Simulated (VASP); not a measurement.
Here is a VASP 6.6.1 calculation.

The input INCAR:

```
SYSTEM = CuO
PREC = Accurate ; ENCUT = 600
EDIFF = 1E-6 ; ISMEAR = 0
SIGMA = 0.05 ; LREAL = .False.
LASPH = .True. ; NELM = 60
ALGO = Normal ; ISIF = 3
LWAVE = .False. ; LCHARG = .False.
METAGGA = MS2 ; LMIXTAU = .True.
IBRION = 2 ; NSW = 40
EDIFFG = -0.01
```

Contents of KPOINTS:

```
Automatic mesh
0
Gamma
  9 9 5
  0 0 0
```

The input POSCAR:

```
CuO
1.0
    3.2880244300      0.0000000000      0.0000000000
   -1.6440122100      2.8475126800      0.0000000000
    0.0000000000      0.0000000000      5.3850248600
Cu O
2 2
Direct
    0.6666666667      0.3333333333      0.0000000000
    0.3333333333      0.6666666667      0.5000000000
    0.6666666667      0.3333333333      0.6252000000
    0.3333333333      0.6666666667      0.1252000000
```

Potentials or basis: VASP PAW PBE potentials, release 64 (Cu, O).

Run with:

```bash
$ cat potpaw_PBE.64/Cu/POTCAR potpaw_PBE.64/O/POTCAR > POTCAR
$ mpirun -np 1 vasp_std > vasp.out
```

Problem. What does it give for the space group after relaxing (to 0.05 Å)?

Solution. P6_3mc (No. 186).

Problem. Estimate the band gap on the k mesh.

Solution. None (metal or under the smearing width).

Problem. What does it give for the relaxed volume?

Solution. 11.04 Å³/atom.

Final structure:
```cif
data_structure
_symmetry_space_group_name_H-M 'P 1'
_symmetry_Int_Tables_number 1
_cell_length_a 3.0685
_cell_length_b 3.0685
_cell_length_c 5.4154
_cell_angle_alpha 90.000
_cell_angle_beta 90.000
_cell_angle_gamma 120.000
_cell_volume 44.16
loop_
_atom_site_label
_atom_site_type_symbol
_atom_site_fract_x
_atom_site_fract_y
_atom_site_fract_z
_atom_site_occupancy
Cu1 Cu 0.66667 0.33333 0.98837 1
Cu2 Cu 0.33333 0.66667 0.48837 1
O1 O 0.66667 0.33333 0.63683 1
O2 O 0.33333 0.66667 0.13683 1
```

Caveat: the PAW data sets were made with another functional, which shifts forces and pressure a little; the run has no spin polarisation; semilocal functionals often make such compounds metallic where correlation or magnetic order opens a gap, which also shifts bond lengths.

The MS2 cell relaxation behind this (4 atoms in its input) needed 16 min of wall time on one MPI rank of Intel Xeon 6975P-C (Granite Rapids). The host was shared with other jobs, which can slow a run.
